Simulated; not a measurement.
The calculation used an electronic-structure code, DFT PBE+D3(BJ), scalar-relativistic, plane waves, PAW. Plane waves to 420 eV, a 10×4×1 mesh through Γ for the 6-atom cell and 0.02 eV Gaussian smearing; no spin polarisation.

The zero of energy is the elements' standard structures at the same level (O₂ as a molecule); no fitted shifts are applied.

Problem. Find a candidate two-dimensional semiconductor with formula SiO2, with a gap near 2.9 eV, a formation energy near −1.89 eV/atom and about 2.4 Å² per atom, in a cell of 6 atoms. Its symmetry should be pmma (No. 41).

Solution. SiO2, layer group pmma (No. 41). The sheet is periodic along a and b; c holds vacuum. Si at height 1.12 Å has 4 O at 1.68–1.72 Å; O at height 0.00 Å has 2 Si at 1.68 Å; O at height 2.30 Å has 2 Si at 1.72 Å.

```cif
data_structure
_symmetry_space_group_name_H-M 'P 1'
_symmetry_Int_Tables_number 1
_cell_length_a 2.4944
_cell_length_b 5.7452
_cell_length_c 38.1602
_cell_angle_alpha 90.000
_cell_angle_beta 90.000
_cell_angle_gamma 90.000
_cell_volume 546.86
loop_
_atom_site_label
_atom_site_type_symbol
_atom_site_fract_x
_atom_site_fract_y
_atom_site_fract_z
_atom_site_occupancy
Si1 Si 0.50000 0.50000 0.26003 1
Si2 Si 0.50000 0.00000 0.31648 1
O1 O 0.00000 0.50000 0.23062 1
O2 O 0.00000 0.50000 0.29101 1
O3 O 0.00000 0.00000 0.34589 1
O4 O 0.00000 0.00000 0.28551 1
```

- Area per atom: 2.39 Å²
- Thickness between the outermost nuclei: 4.40 Å
- Energy over the elements: −1.892 eV/atom
- Gap on the 10×4×1 mesh of the 6-atom cell: 2.93 eV

The cell was found from a structure generator's guess, not taken from experiment. Other answers may fit too; this one was computed.

Kohn–Sham gaps at this level usually fall short of measured ones. Symmetry constrained the relaxation, so the result can be a saddle point.

Wall times with 6 atoms in the input, where recorded: PBE+D3(BJ) single point (2 runs), 4.3 to 18 s each; PBE+D3(BJ) cell relaxation (2 runs), 1.8 to 6.3 min each. They ran on one thread of Intel Xeon 6975P-C (Granite Rapids). Launch command: `dft run input.yaml --threads 1 --pin off --max-ram 2560MiB --backend cpu --events-out ev --progress --plain --runs-dir out`. This isn't a like-for-like benchmark. The hosts were shared, and the program was a development build.
